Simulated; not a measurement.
Put ZnHgO₂ in P4/mmm (No. 123): Zn on 1a; Hg on 1d; O on 2f. The cell of ZnHgO₂ is invented: perovskite family, infinite layers (A site Hg; B site Zn; X site O).

All numbers below come from DFT PBE, scalar-relativistic, plane waves, PAW. Cutoff 420 eV, Γ-centred mesh, Gaussian smearing, no spin polarisation.

Energies over the elements count from the elements' standard structures at the same level (O₂ as a molecule), with no fitted energy shifts. The references include crystalline Hg.

Q: Give the relaxed lattice parameters and positions.

A:

Space group P4/mmm (No. 123). a = 4.009 Å, b = 4.009 Å, c = 3.305 Å, α = 90.00°, β = 90.00°, γ = 90.00°
| atom | site | symmetry | x | y | z |
| --- | --- | --- | --- | --- | --- |
| Zn | 1a | 4/mmm | 0.0000 | 0.0000 | 0.0000 |
| Hg | 1d | 4/mmm | 0.5000 | 0.5000 | 0.5000 |
| O | 2f | mmm. | 0.5000 | 0.0000 | 0.0000 |

Zn has 4 O at 2.00 Å; Hg is surrounded by 8 O at 2.60 Å; O is surrounded by 2 Zn at 2.00 Å and 4 Hg at 2.60 Å. Another local minimum with the same sites may exist.

Q: Where does its energy lie, and is it a metal?

A: The formation energy is −0.49 eV/atom. The gap on the 12×12×14 mesh of the 4-atom cell is 0 eV (a metal). Whether it is stable depends on the other phases of the system, which aren't compared here.

The last run used Gaussian smearing of 0.10 eV. These runs have no spin–orbit coupling, which can matter for Hg. Symmetry constrained the relaxation, so the result can be a saddle point.

Wall times with 4 atoms in the input, where recorded: PBE single point, 1.8 s; PBE cell relaxation (2 runs), 27 to 80 s each. They ran on one thread of Arm Neoverse V2. Launch command: `dft run input.yaml --threads 1 --pin off --max-ram 2048MiB --backend cpu --events-out ev --progress --plain --runs-dir out`. Each time covers all that its run computed. The hosts were shared, and the program was a development build.
